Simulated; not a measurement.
**Calculated field gradients at the nuclei for SnS at a changed volume**

The cell is a structure deposited in the COD, relaxed with PBE at fixed cell and then changed (volume scaled by 0.96, ions relaxed).

```cif
data_SnS
_symmetry_space_group_name_H-M 'Pnma'
_symmetry_Int_Tables_number 62
_cell_length_a 11.1670
_cell_length_b 3.9953
_cell_length_c 4.1847
_cell_angle_alpha 90.000
_cell_angle_beta 90.000
_cell_angle_gamma 90.000
loop_
_atom_site_label
_atom_site_type_symbol
_atom_site_symmetry_multiplicity
_atom_site_Wyckoff_symbol
_atom_site_fract_x
_atom_site_fract_y
_atom_site_fract_z
Sn Sn 4 c 0.1188 0.2500 0.1005
S S 4 c 0.8530 0.2500 0.4752
```

One atom of each set is listed.

All values are calculated (DFT, PBE, plane waves and PAW, scalar-relativistic, 420 eV cutoff, Γ-centred 4×11×10 k-points, Fermi–Dirac smearing 0.02 eV), not measured.

Conventions: |V_zz| ≥ |V_yy| ≥ |V_xx|, η = (V_xx − V_yy)/V_zz, C_Q = eQV_zz/h.

33S: I = 3/2, Q = -69.40 mb. Nuclear quadrupole moments: year-2017 set (Pyykkö).

(1) Which values are expected at the nuclei?

## Answers

(1) 

```json
{"site": "Sn", "atoms": "4", "first shell": "3 S at 2.63–2.69 Å; also 2 S at 3.15 Å", "V_xx, V_yy, V_zz (10²¹ V/m²)": "3.76, 7.17, -10.93", "η": "0.31", "C_Q (MHz)": "–"}
{"site": "S", "atoms": "4", "first shell": "3 Sn at 2.63–2.69 Å; also 2 Sn at 3.15 Å", "V_xx, V_yy, V_zz (10²¹ V/m²)": "1.22, 1.25, -2.47", "η": "0.02", "C_Q (MHz)": "4.14"}
```

Sn has no stable isotope with a ground-state quadrupole moment in the table, so no C_Q is given.

Without spin–orbit coupling (the program notes it for Sn) the gradients can shift by some per cent, and by up to a factor of two, as the program warns.

Timing: the run behind this (8 atoms in its input) needed 3.5 min of wall time on one thread of Intel Xeon Platinum 8488C (Sapphire Rapids), with a peak memory of 1.1 GiB. Launch command: `dft run input.yaml --threads 1 --pin off --max-ram 3072MiB --backend cpu --events-out ev --progress --plain --runs-dir out`. The host was shared, so the time is rough. The program was a development build.
